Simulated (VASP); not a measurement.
# ZnS (P6_3mc) in VASP: notebook

One crystal, ZnS, is run at these levels: PBEsol; tasks: relaxation of cell and atoms.

Everything below comes from runs of VASP 6.6.1. Logs are shortened: lines on timing, memory, paths and dates and some standing lists are left out, and cuts for length are marked.

**1. The crystal as given**

It takes space group P6_3mc (No. 186, hexagonal). Conventional cell: a = 3.821 Å, b = 3.821 Å, c = 6.202 Å, α = 90.00°, β = 90.00°, γ = 120.00°. Zn (site symmetry 3m) is surrounded by 4 S at 2.33 to 2.34 Å. S (site symmetry 3m) is surrounded by 4 Zn at 2.33 to 2.34 Å.

The cell was built by a generator and needn't be a form met in nature.

**2. Relaxation of cell and atoms, PBEsol**

The input, INCAR:

```
PREC = Accurate ; ENCUT = 600
EDIFF = 1E-6 ; ISMEAR = 0
SIGMA = 0.03 ; LREAL = False
LASPH = True ; NELM = 80
ALGO = Normal ; ISIF = 3
LWAVE = False ; LCHARG = False
GGA = PS ; IBRION = 2
NSW = 90 ; EDIFFG = -0.01
```

The input, KPOINTS:

```
Automatic mesh
0
Gamma
  9 9 5
```

The input, POSCAR:

```
ZnS
1.0
    3.8206924600      0.0000000000      0.0000000000
   -1.9103462300      3.3088167300      0.0000000000
    0.0000000000      0.0000000000      6.2024108700
Zn S
2 2
Direct
    0.3333333300      0.6666666700      0.0000000000
    0.6666666700      0.3333333300      0.5000000000
    0.3333333300      0.6666666700      0.3750000000
    0.6666666700      0.3333333300      0.8750000000
```

Potentials or basis: VASP PAW PBE potentials, release 64 (Zn, S).

Launch:

```sh
$ cat potpaw_PBE.64/Zn/POTCAR potpaw_PBE.64/S/POTCAR > POTCAR
$ mpirun -np 1 vasp_std > vasp.out
```

OUTCAR:

```text
PREC = Accurate
   ENCUT = 600
   EDIFF = 1E-6
   ISMEAR = 0
   LREAL = False
   LASPH = True
   NELM = 80
   ISIF = 3
   GGA = PS
   IBRION = 2
   NSW = 90
   EDIFFG = -0.01

 ion  position               nearest neighbor table
   1  0.333  0.667  0.000-   3 2.33   4 2.34   4 2.34   4 2.34
   2  0.667  0.333  0.500-   4 2.33   3 2.34   3 2.34   3 2.34
   3  0.333  0.667  0.375-   1 2.33   2 2.34   2 2.34   2 2.34
   4  0.667  0.333  0.875-   2 2.33   1 2.34   1 2.34   1 2.34

  LATTYP: Found a hexagonal cell.
 ALAT       =     3.8206924600
 C/A-ratio  =     1.6233734944

  Lattice vectors:

 A1 = (   3.8206924600,   0.0000000000,   0.0000000000)
 A2 = (  -1.9103462300,   3.3088167300,   0.0000000000)
 A3 = (   0.0000000000,   0.0000000000,   6.2024108700)

Analysis of symmetry for initial positions (statically):
=====================================================================
 Subroutine PRICEL returns:
 Original cell was already a primitive cell.

 Routine SETGRP: Setting up the symmetry group for a
 hexagonal supercell.

 Subroutine GETGRP returns: Found 12 space group operations
 (whereof  6 operations were pure point group operations)
 out of a pool of 24 trial point group operations.

The static configuration has the point symmetry C_3v.
 The point group associated with its full space group is C_6v.

Analysis of symmetry for dynamics (positions and initial velocities):
=====================================================================
 Subroutine PRICEL returns:
 Original cell was already a primitive cell.

 Routine SETGRP: Setting up the symmetry group for a
 hexagonal supercell.

 Subroutine GETGRP returns: Found 12 space group operations
 (whereof  6 operations were pure point group operations)
 out of a pool of 24 trial point group operations.

The dynamic configuration has the point symmetry C_3v.
 The point group associated with its full space group is C_6v.

 Subroutine INISYM returns: Found 12 space group operations
 (whereof  6 operations are pure point group operations),
 and found     1 'primitive' translations

----------------------------------------------------------------------------------------

                                     Primitive cell

  volume of cell :      78.4107

  direct lattice vectors                    reciprocal lattice vectors
     3.820692460  0.000000000  0.000000000     0.261732660  0.151111422  0.000000000
    -1.910346230  3.308816730  0.000000000     0.000000000  0.302222843  0.000000000
     0.000000000  0.000000000  6.202410870     0.000000000  0.000000000  0.161227629

  length of vectors
     3.820692460  3.820692460  6.202410870     0.302222843  0.302222843  0.161227629

  position of ions in fractional coordinates (direct lattice)
     0.333333330  0.666666670  0.000000000
     0.666666670  0.333333330  0.500000000
     0.333333330  0.666666670  0.375000000
     0.666666670  0.333333330  0.875000000

  ion indices of the primitive-cell ions
   primitive index   ion index
                 1           1
                 2           2
                 3           3
                 4           4

----------------------------------------------------------------------------------------

 KPOINTS: Automatic mesh

Automatic generation of k-mesh.
 Grid dimensions read from file:
 generate k-points for:    9    9    5

 Generating k-lattice:

  Cartesian coordinates                     Fractional coordinates (reciprocal lattice)
     0.029081407  0.016790158  0.000000000     0.111111111  0.000000000  0.000000000
     0.000000000  0.033580316  0.000000000     0.000000000  0.111111111  0.000000000
     0.000000000  0.000000000  0.032245526     0.000000000  0.000000000  0.200000000

  Length of vectors
     0.033580316  0.033580316  0.032245526

  Shift w.r.t. Gamma in fractional coordinates (k-lattice)
     0.000000000  0.000000000  0.000000000

 Subroutine IBZKPT returns following result:
 ===========================================

 Found     36 irreducible k-points:

 Following reciprocal coordinates:
            Coordinates               Weight
  0.000000  0.000000  0.000000      1.000000
  0.111111  0.000000  0.000000      6.000000
  0.222222  0.000000  0.000000      6.000000
  0.333333  0.000000  0.000000      6.000000
  0.444444  0.000000  0.000000      6.000000
  0.111111  0.111111  0.000000      6.000000
[... 16 lines left out ...]
  0.333333  0.222222  0.200000     24.000000
  0.333333  0.333333  0.200000      4.000000
 [... further k-points ...]
   k-points           NKPTS =     36   k-points in BZ     NKDIM =     36   number of bands    NBANDS=     22
   number of dos      NEDOS =    301   number of ions     NIONS =      4
   total plane-waves  NPLWV =  51200
   dimension x,y,z NGX =    32 NGY =   32 NGZ =   50
   dimension x,y,z NGXF=    64 NGYF=   64 NGZF=  100
   ions per type =               2   2
   NGX,Y,Z   is equivalent  to a cutoff of  13.92, 13.92, 13.40 a.u.
   NGXF,Y,Z  is equivalent  to a cutoff of  27.85, 27.85, 26.80 a.u.
 SYSTEM =  unknown system
   PREC   = accura    normal or accurate (medium, high low for compatibility)
   ISTART =      0    job   : 0-new  1-cont  2-samecut
   ICHARG =      2    charge: 1-file 2-atom 10-const
   ISPIN  =      1    spin polarized calculation?
   LNONCOLLINEAR =      F non collinear calculations
   LSORBIT =      F    spin-orbit coupling
   LASPH  =      T    aspherical Exc in radial PAW
   ENCUT  =  600.0 eV  44.10 Ry    6.64 a.u.   7.63  7.63 12.39*2*pi/ulx,y,z
   NELM   =     80;   NELMIN=  2; NELMDL= -5     # of ELM steps
   EDIFF  = 0.1E-05   stopping-criterion for ELM
   LREAL  =      F    real-space projection
   EDIFFG = -.1E-01   stopping-criterion for IOM
   NSW    =     90    number of steps for IOM
   IBRION =      2    ionic relax: 0-MD 1-quasi-New 2-CG
   NFREE  =      1    steps in history (QN), initial steepest desc. (CG)
   ISIF   =      3    stress and relaxation
   ISYM   =      2    0-nonsym 1-usesym 2-fastsym
   POTIM  = 0.5000    time-step for ionic-motion
   TEBEG  =    0.0;   TEEND  =   0.0 temperature during run
   PSTRESS=    0.0 pullay stress
   NELECT =      36.0000    total number of electrons
   NUPDOWN=      -1.0000    fix difference up-down
   EMIN   =  10.00;   EMAX   =-10.00  energy-range for DOS
   EFERMI =   0.00;   METHOD = LEGACY
   ISMEAR =     0;   SIGMA  =   0.03  broadening in eV -4-tet -1-fermi 0-gaus
   EFERMI_NEDOS =   21; number of points for ismear=-14 and -15
   IALGO  =     38    algorithm
   IMIX   =      4    mixing-type and parameters
     AMIX     =   0.40;   BMIX     =  1.00
     AMIX_MAG =   1.60;   BMIX_MAG =  1.00
  volume/ion in A,a.u.               =      19.60       132.29
  Fermi-wavevector in a.u.,A,eV,Ry     =   1.262943  2.386617 21.701647  1.595026
  Thomas-Fermi vector in A             =   2.396326
   LORBIT       =      0    0 simple, 1 ext, 2 COOP (PROOUT), +10 PAW based schemes
   GGA     = PS    functional components
   LHFCALC =     F    Hartree Fock is set to
   AEXX    =    0.0000 exact exchange contribution
   IVDW    =     0    specifies the selected vdW correction
   LEPSILON=     F    determine dielectric tensor
   LRPA    =     F    only Hartree local field effects (RPA)
 conjugate gradient relaxation of ions
 non-spin polarized calculation
 Gauss-broadening in eV      SIGMA  =   0.03
  energy-cutoff  :      600.00
  volume of cell :       78.41
 maximum number of plane-waves:      2647
 NGX is ok and might be reduce to    32
   NGX = 15   NGY = 15   NGZ = 25

--------------------------------------- Ionic step        1  -------------------------------------------

 number of electron      36.0000008 magnetization

 Free energy of the ion-electron system (eV)
  ---------------------------------------------------
  ext. energy  EPLUGINS =         0.00000000
  ---------------------------------------------------
  free energy    TOTEN  =       -15.16057404 eV

  energy without entropy =      -15.16057404  energy(sigma->0) =      -15.16057404

------------------------ aborting loop because EDIFF is reached ----------------------------------------

  FORCE on cell =-STRESS in cart. coord.  units (eV):
  Direction    XX          YY          ZZ          XY          YZ          ZX
  --------------------------------------------------------------------------------------
  -------------------------------------------------------------------------------------
  Total       -0.8468669     -0.8468669     -0.1907763      0.0000000      0.0000000      0.0000000
  in kB      -17.3041550    -17.3041550     -3.8981594      0.0000000      0.0000000      0.0000000
  external PRESSURE =     -12.8354898 kB  Pullay stress =       0.0000000 kB
[... 95 lines left out ...]
  FREE ENERGIE OF THE ION-ELECTRON SYSTEM (eV)
  ---------------------------------------------------
  free  energy   TOTEN  =       -15.1675764320 eV

  energy  without entropy=      -15.1675764320  energy(sigma->0) =      -15.16757643

[... ionic steps 4 to 8 ...]

--------------------------------------- Ionic step        9  -------------------------------------------

 number of electron      36.0000015 magnetization

------------------------ aborting loop because EDIFF is reached ----------------------------------------

  FORCE on cell =-STRESS in cart. coord.  units (eV):
  Direction    XX          YY          ZZ          XY          YZ          ZX
  --------------------------------------------------------------------------------------
  -------------------------------------------------------------------------------------
  Total       -0.0638833     -0.0638833     -0.0844587      0.0000000      0.0000000      0.0000000
  in kB       -1.3257283     -1.3257283     -1.7527167      0.0000000      0.0000000      0.0000000
  external PRESSURE =      -1.4680578 kB  Pullay stress =       0.0000000 kB
[... 61 lines left out ...]
  energy  without entropy=      -15.1679838902  energy(sigma->0) =      -15.16798389

--------------------------------------- Ionic step       11  -------------------------------------------

 number of electron      36.0000014 magnetization

 Free energy of the ion-electron system (eV)
  ---------------------------------------------------
  ext. energy  EPLUGINS =         0.00000000
  ---------------------------------------------------
  free energy    TOTEN  =       -15.16802030 eV

  energy without entropy =      -15.16802030  energy(sigma->0) =      -15.16802030

 E-fermi :   2.3897     XC(G=0):  -9.9535

 val. band max:        2.2567252929   @ k =   0.0000   0.0000   0.0000
 cond. band min:       4.4088776274   @ k =   0.0000   0.0000   0.0000
 fundamental gap:      2.1521523345
 Fermi energy:         2.3897312787

 k-point     1 :       0.0000    0.0000    0.0000
  band No.  band energies     occupation
      1     -11.0943      2.00000
      2     -10.1008      2.00000
      3      -4.2229      2.00000
      4      -4.2057      2.00000
      5      -4.2057      2.00000
      6      -4.1202      2.00000
[... 574 lines left out ...]
      6      -3.8928      2.00000
[... 14 lines left out ...]
     21       7.6680      0.00000
     22       9.7853      0.00000

 [... further k-points ...]

------------------------ aborting loop because EDIFF is reached ----------------------------------------

  FORCE on cell =-STRESS in cart. coord.  units (eV):
  Direction    XX          YY          ZZ          XY          YZ          ZX
  --------------------------------------------------------------------------------------
  -------------------------------------------------------------------------------------
  Total       -0.0074910     -0.0074910      0.0274264      0.0000000      0.0000000      0.0000000
  in kB       -0.1557277     -0.1557277      0.5701593      0.0000000      0.0000000      0.0000000
  external PRESSURE =       0.0862346 kB  Pullay stress =       0.0000000 kB
[... 19 lines left out ...]
  FREE ENERGIE OF THE ION-ELECTRON SYSTEM (eV)
  ---------------------------------------------------
  free  energy   TOTEN  =       -15.1680203028 eV

  energy  without entropy=      -15.1680203028  energy(sigma->0) =      -15.16802030

 reached required accuracy - stopping structural energy minimisation
```

Run time: 5.1 min. Hardware: 1 thread of Intel Xeon Platinum 8175M at 2.50GHz (Skylake/Cascade Lake), shared host; peak memory 0.26 GiB.

What came out:

```
Free energy                            : -15.1680 eV
Relaxed volume                         : 19.27 Å³/atom
Relaxed cell                           : a = 3.785 Å, b = 3.785 Å, c = 6.211 Å, α = 90.00°, β = 90.00°, γ = 120.00°
Space group after relaxing (to 0.05 Å) : P6_3mc (No. 186)
Energy gained by relaxing              : 1.9 meV/atom
Ionic steps                            : 11
Pressure after relaxing                : 0.0 GPa
Largest force after relaxing           : 0.005 eV/Å
Band gap on the k mesh                 : 2.15 eV, direct
```

Forces in eV/Å, atoms in the order of the input:
```
Zn   0.000  0.000 -0.005
Zn   0.000  0.000 -0.005
S    0.000  0.000  0.005
S    0.000  0.000  0.005
```

Step by step:
```
step  energy change (eV)  largest force (eV/Å)  pressure (GPa)  volume (Å³)
   1              0.0000                0.0451           -1.28        78.41
   2             -0.0064                0.0373            0.58        76.64
   3             -0.0070                0.0164           -0.07        77.06
   4             -0.0070                0.0206            0.10        76.98
   5             -0.0070                0.0192            0.08        77.00
   6             -0.0070                0.0179            0.06        77.03
   7             -0.0072                0.0226            0.07        77.09
   8             -0.0073                0.0278            0.01        77.15
   9             -0.0074                0.0041           -0.15        77.20
  10             -0.0074                0.0065           -0.09        77.20
  11             -0.0074                0.0047            0.01        77.07
```

Final structure:
```yaml
crystal:
  lattice:
    - [3.78527, 0.00000, 0.00000]
    - [-1.89263, 3.27814, 0.00000]
    - [0.00000, 0.00000, 6.21098]
  atoms:
    - { symbol: Zn, position: [0.33333, 0.66667, 0.00045] }
    - { symbol: Zn, position: [0.66667, 0.33333, 0.50045] }
    - { symbol: S, position: [0.33333, 0.66667, 0.37455] }
    - { symbol: S, position: [0.66667, 0.33333, 0.87455] }
```

Caveat: the PAW data sets were made with another functional, which shifts forces and pressure a little. As with any semilocal functional, this PBEsol gap is likely too small.

(Part 1 of 2 ends here.)
